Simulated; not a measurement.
Theory: DFT PBE, scalar-relativistic, plane waves, PAW. All cells share a 420 eV cutoff and Γ-centred k meshes spaced at most about 0.3 Å⁻¹ (about 0.25 or finer for metals, 2π included). No spin polarisation in the final relaxations.

These are static total energies at zero pressure.

Two forms of Be2ZnTe3 were relaxed alike.

A.

```xyz
6
Lattice="3.8697 0.0000 0.0000 -1.9348 3.3512 0.0000 0.0000 0.0000 9.6452" Properties=species:S:1:pos:R:3 pbc="T T T"
Be    1.9348    1.1171    3.2175
Be    0.0000    2.2342    6.4277
Zn    0.0000    0.0000    0.0000
Te    0.0000    2.2342    1.8140
Te    0.0000    0.0000    4.8226
Te    1.9348    1.1171    7.8313
```

B.

```xyz
6
Lattice="-1.9560 1.9560 8.2401 1.9560 -1.9560 8.2401 1.9560 1.9560 -8.2401" Properties=species:S:1:pos:R:3 pbc="T T T"
Be    0.0000    0.0000   11.0237
Be    0.0000    0.0000    5.4565
Zn    0.0000    0.0000    0.0000
Te    0.0000    0.0000   13.5951
Te    0.0000    0.0000    8.2401
Te    0.0000    0.0000    2.8851
```

Task: Which would you expect to be lower, and how large is the difference?

Result: A is lower, by 19 meV/atom. A has Be and Zn ordered on rock salt sites, space group P-3m1 (No. 164), 20.8 Å³/atom and no gap on its mesh; B has Be and Zn ordered on rock salt sites, space group I4/mmm (No. 139), 21.0 Å³/atom and no gap. Even the lower one lies +0.05 eV/atom against the reference forms of the elements (uncorrected), so neither is stable at this level. In A, Be has 6 Te at 2.64–2.75 Å; around Zn lie 6 Te at 2.88 Å; Te on a site of symmetry 3m has 3 Be at 2.64 Å and 3 Zn at 2.88 Å; 1 more site not described. In B, Be is surrounded by 1 Te at 2.57 Å and 5 Te at 2.77–2.78 Å; Zn is surrounded by 6 Te at 2.77–2.89 Å; Te on a site of symmetry 4mm is surrounded by 1 Be at 2.57 Å, 4 Be at 2.77 Å and 1 Zn at 2.89 Å; 1 more site not described. Both come from invented guesses.

Spin–orbit coupling, which can matter for Te, is left out. Cells relaxed within their symmetry can be saddle points.

Run times: of two of the runs behind this (PBE cell relaxation; inputs of 6 atoms), the shorter took 66 s of wall time and the longer 4.1 min, on one thread of Intel Xeon Platinum 8488C (Sapphire Rapids). Launch command: `dft run input.yaml --threads 1 --pin off --max-ram 2560MiB --backend cpu --events-out ev --progress --plain --runs-dir out`. The hosts were shared with other jobs. The program was a development build.
